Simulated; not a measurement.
# Polymorphs of Ca2Si3N3

Method: DFT PBE, scalar-relativistic, plane waves, PAW. Settings: cutoff 420 eV, Γ-centred meshes spaced at most about 0.3 Å⁻¹, and about 0.25 Å⁻¹ or finer for metals (2π included), Gaussian smearing. No spin polarisation.

Energies over the elements count from the elements' standard structures at the same level (N₂ as a molecule), with no fitted energy shifts.

These are static total energies at zero pressure. The comparison covers the computed candidates alone. Weakly bound directions are ill-defined at this level, which has no dispersion term (Amm2), and this can change margins and order among such cells. In R32, Fmm2, Amm2 an odd number of electrons in the primitive cell allows no gap without spin; a larger cell or a magnetic state could open one. A magnetic state wasn't ruled out in cells without spin, among them R32, Fmm2, Amm2.

Invented guesses were relaxed alike, and ends that match in structure were merged. ΔE counts from the first row. Coordination counts N atoms around Ca and Si (those within 1.25 times the shortest such distance or 1.15 times the sum of covalent radii, 1.27 where that leaves under three; a plus sign parts nearer from farther groups; the shortest distance is added where it exceeds 1.18 times the sum of covalent radii; a slash parts the counts of unlike sites). The ends were matched against large subsets of the Crystallography Open Database and the Materials Project, so a missing match doesn't prove that a structure is unreported.

| # | reached from | type and space group | atoms | Å³/atom | coordination | ΔE (meV/atom) | gap on mesh (eV) | in databases |
| --- | --- | --- | --- | --- | --- | --- | --- | --- |
| 1 | Nb3V3Ir2 type (R32) | R32 (No. 155) | 8 | 15.0 | Ca 6, Si 2 | 0 | 0.00 | no match |
| 2 | random cell | Fmm2 (No. 42) | 8 | 16.7 | Ca 5, Si 2/2+6 from 3.0 Å | 115 | 0.00 | no match |
| 3 | random cell | Amm2 (No. 38) | 8 | 26.5 | Ca 3, Si 2 | 275 | 0.00 | no match |

The lowest: Space group R32 (No. 155), trigonal, a = 7.019 Å, c = 8.445 Å. Ca has 6 N at 2.64–2.76 Å, 6 Si at 2.96–3.02 Å and 1 Ca at 3.04 Å; Si has 2 N at 1.78 Å, 2 Si at 2.35 Å and 4 Ca at 2.96–3.02 Å; N has 2 Si at 1.78 Å and 4 Ca at 2.64–2.76 Å. Its energy over the elements is −0.55 eV/atom. It lies below the elements, which doesn't yet make it stable against other compounds or structures. An observed structure of this formula, if there is one, may be missing.

```cif
data_structure
_symmetry_space_group_name_H-M 'P 1'
_symmetry_Int_Tables_number 1
_cell_length_a 4.9343
_cell_length_b 4.9343
_cell_length_c 4.9343
_cell_angle_alpha 90.677
_cell_angle_beta 90.677
_cell_angle_gamma 90.677
_cell_volume 120.11
loop_
_atom_site_label
_atom_site_type_symbol
_atom_site_fract_x
_atom_site_fract_y
_atom_site_fract_z
_atom_site_occupancy
Ca1 Ca 0.81985 0.81985 0.81985 1
Ca2 Ca 0.18015 0.18015 0.18015 1
Si1 Si 0.30674 0.50000 0.69326 1
Si2 Si 0.69326 0.30674 0.50000 1
Si3 Si 0.50000 0.69326 0.30674 1
N1 N 0.69260 0.00000 0.30740 1
N2 N 0.30740 0.69260 0.00000 1
N3 N 0.00000 0.30740 0.69260 1
```

The second: Space group Fmm2 (No. 42), orthorhombic, a = 6.829 Å, b = 7.270 Å, c = 10.749 Å. Around Ca lie 2 N at 2.45 Å, 3 N at 2.67–2.75 Å and 1 Si at 2.88 Å; Si on a site of symmetry m is surrounded by 2 N at 1.68–1.71 Å and 1 Si at 2.27 Å; Si on a site of symmetry mm2 has 2 Si at 2.27 Å and 2 Ca at 2.88 Å; N on a site of symmetry m is surrounded by 1 Si at 1.68 Å, 2 Ca at 2.45 Å and 2 Ca at 2.67 Å; 1 more site not described. The shortest distance is 1.78 Å (Si–N) in the first and 1.68 Å (Si–N) in the second. The first and the second both hold Si–Si units of three or more atoms. Cells relaxed within their symmetry can be saddle points. Some types were kept out of the candidates beforehand, so the set may lack a known form.
